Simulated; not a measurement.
**What strain does to LaAs (zincblende)**

LaAs in the zincblende structure, relaxed with r2SCAN. The symmetry is F-43m (No. 216, cubic); a = 6.800 Å in the conventional setting, 39.31 Å³ an atom. Around La lie 4 As at 2.94 Å; around As lie 4 La at 2.94 Å.

The axes x, y and z are those of this cell:
```
CELL_PARAMETERS angstrom
0.00000 3.40013 3.40013
3.40013 0.00000 3.40013
3.40013 3.40013 0.00000
ATOMIC_POSITIONS crystal
La 0.00000 0.00000 0.00000
As 0.25000 0.25000 0.25000
```

Unstrained: PBE gives a direct gap of 1.444 eV at W. The r2SCAN gap is direct at W: 1.684 eV. With HSE06 the gap is 2.006 eV and direct, at W. Meshes: PBE 6×6×6, r2SCAN 6×6×6, HSE06 4×4×4. Strains are changes of length per length. After each strain the atoms were relaxed again with r2SCAN within the symmetry that the strain leaves, so tilts or polar shifts that break it weren't tested; points keep the names that they have in the unstrained zone. No spin polarisation. The prototype was imposed, so other structures may be more stable.

Changes of the least gap in eV (an overlap counts as a negative gap):
```tsv
strain	volume change (%)	space group	PBE	r2SCAN	HSE06	energy rise, r2SCAN (meV/atom)
biaxial +4.04 % in x and y, z held	+8.2	I-4m2	–	–	-0.024	–
epitaxial -0.49 % in the xy plane, free normal strain +0.88 %	-0.1	I-4m2	–	–	-0.021	–
epitaxial -2.66 % in the plane normal to [111], free normal strain +3.36 %	-2.1	R3m	-0.038	-0.038	-0.046	7.6
```

Biaxial +4.04 % in x and y, z held. HSE06: the gap goes from 2.006 to 1.982 eV (-0.024 eV).

Epitaxial -0.49 % in the xy plane, free normal strain +0.88 %. HSE06: the gap goes from 2.006 to 1.985 eV (-0.021 eV).

Epitaxial -2.66 % in the plane normal to [111], free normal strain +3.36 %. HSE06: the gap goes from 2.006 to 1.960 eV (-0.046 eV); it turns from direct (W) to indirect (X → W [(-1/2, -1/4, 1/4)]); least and direct gap lie within 0.04 eV, so its kind isn't settled. Stress change with r2SCAN, compression positive: xx +0.80, yy +0.80, zz +0.80, xy -0.40, xz -0.40, yz -0.40 GPa.

Spin-orbit coupling is left out.

The meshes of the hybrids are coarse, so their gaps aren't converged to the digits shown.

Time and hardware: 11 timed runs behind this (inputs of 2 atoms) took 2.4 to 49 s of wall time each (median 11 s), on 2 to 4 threads of Arm Neoverse V1 (where recorded). Of these: PBE single point, 2.4 s on 4 threads; PBE band structure, 3.4 s on 2 threads; r2SCAN single point (2 runs), 4.3 to 4.7 s each on 2 to 4 threads; PBE relaxation, 11 s on 2 threads; r2SCAN relaxation, 11 s on 2 threads; HSE06 single point (4 runs), 29 to 49 s each on 2 to 4 threads. The times give a sense of scale, and aren't a controlled comparison. Some hosts were shared, so the times are rough. The program was a development build.
